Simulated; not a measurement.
The calculation used DFT PBE, scalar-relativistic, plane waves, PAW. All cells share a 420 eV cutoff and Γ-centred k meshes spaced at most about 0.3 Å⁻¹ (about 0.25 or finer for metals, 2π included). No spin polarisation in the final relaxations.

Temperature and zero-point effects are left out.

Compare these two cells of SiBN, each relaxed at this level.

1.

```xyz
3
Lattice="2.6701 0.0000 0.0000 0.0000 2.6701 0.0000 0.0000 0.0000 4.1452" Properties=species:S:1:pos:R:3 pbc="T T T"
Si    1.3351    1.3351    2.0726
B     1.3351    1.3351    0.0000
N     0.0000    0.0000    2.0726
```

2.

```xyz
6
Lattice="2.7288 0.0000 0.0000 0.0000 2.7288 0.0000 0.0000 0.0000 12.2289" Properties=species:S:1:pos:R:3 pbc="T T T"
Si    1.3644    0.0000    7.0620
Si    0.0000    1.3644    5.1669
B     0.0000    0.0000    0.0000
B     1.3644    1.3644    0.0000
N     1.3644    0.0000    0.7727
N     0.0000    1.3644   11.4562
```

Question: Which would you expect to be lower, and how large is the difference?

Answer: Cell 2 is lower, by 0.71 eV/atom. Cell 1 has space group P4/mmm (No. 123), 9.9 Å³/atom and no gap on its mesh; cell 2 has space group P4/nmm (No. 129), 15.2 Å³/atom and no gap. The shortest distance is 1.89 Å (Si–N) in cell 1 and 1.57 Å (B–N) in cell 2. Cell 2 holds B–B nets (shortest 1.93 Å); in cell 1 the shortest B–B distance is 2.67 Å. Even the lower one lies +0.15 eV/atom against the reference forms of the elements (uncorrected), a margin that errors in the energy of the gaseous reference can exceed. In cell 1, Si has 4 N at 1.89 Å and 2 B at 2.07 Å; B is surrounded by 2 Si at 2.07 Å; N is surrounded by 4 Si at 1.89 Å. In cell 2, Si is surrounded by 8 Si at 2.70–2.73 Å; B is surrounded by 4 N at 1.57 Å and 4 B at 1.93 Å; N is surrounded by 4 B at 1.57 Å. Both come from invented guesses.

Weakly bound directions are ill-defined at this level, which has no dispersion term (P4/nmm), and this can change margins and order among such cells. Cells relaxed within their symmetry can be saddle points.

Timing: of two of the runs behind this (PBE cell relaxation; inputs of 3 to 6 atoms), the shorter needed 27 s of wall time and the longer 40 s, on one thread of Arm Neoverse V2. Launch command: `dft run input.yaml --threads 1 --pin off --max-ram 2560MiB --backend cpu --events-out ev --progress --plain --runs-dir out`. The hosts were shared, so the times are rough. The program was a development build.
